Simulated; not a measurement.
Level of theory: DFT PBE, scalar-relativistic, plane waves, PAW. All cells share a 420 eV cutoff and Γ-centred k meshes spaced at most about 0.3 Å⁻¹ (about 0.25 or finer for metals, 2π included). No spin polarisation.

All energies are static (0 K, no zero-point motion).

Compare these two cells of Hf2NbO2, each relaxed at this level.

A.

Space group I4/mmm (No. 139). a = 4.387 Å, b = 4.387 Å, c = 8.442 Å, α = 90.00°, β = 90.00°, γ = 90.00°
| atom | site | symmetry | x | y | z |
| --- | --- | --- | --- | --- | --- |
| Hf | 4d | -4m2 | 0.5000 | 0.0000 | 0.2500 |
| Nb | 2a | 4/mmm | 0.0000 | 0.0000 | 0.0000 |
| O | 4c | mmm. | 0.0000 | 0.5000 | 0.0000 |

B.

Space group Immm (No. 71). a = 2.988 Å, b = 4.485 Å, c = 10.065 Å, α = 90.00°, β = 90.00°, γ = 90.00°
```json
{"atom": "Hf", "site": "4i", "symmetry": "mm2", "x": "0.0000", "y": "0.0000", "z": "0.6488"}
{"atom": "Nb", "site": "2a", "symmetry": "mmm", "x": "0.0000", "y": "0.0000", "z": "0.0000"}
{"atom": "O", "site": "4j", "symmetry": "mm2", "x": "0.5000", "y": "0.0000", "z": "0.8251"}
```

Problem. Which would you expect to be lower, and how large is the difference?

Solution. B is lower, by 8 meV/atom. A has space group I4/mmm (No. 139), 16.2 Å³/atom and no gap on its mesh; B has space group Immm (No. 71), 13.5 Å³/atom and no gap. Counting O atoms around Hf and Nb (those within 1.25 times the shortest such distance or 1.15 times the sum of covalent radii), A has Hf 2, Nb 4 and B has Hf 4, Nb 4. The denser one is the lower, and pressure would at first widen the difference. Both come from invented guesses. The lowest form computed isn't among them: it has space group I4/mmm (No. 139), 13.6 Å³/atom and lies 85 meV/atom below the best shown.

The k mesh leaves some 4 meV/atom of noise in the energy of each metallic cell. Spin–orbit coupling, which can matter for Hf, is left out. In I4/mmm, Immm an odd number of electrons in the primitive cell allows no gap without spin; a larger cell or a magnetic state could open one. A magnetic state wasn't ruled out in cells without spin, among them I4/mmm, Immm. Cells relaxed within their symmetry can be saddle points. Some structure types and database cells were kept out of the candidates from the start, so a known form may be missing.
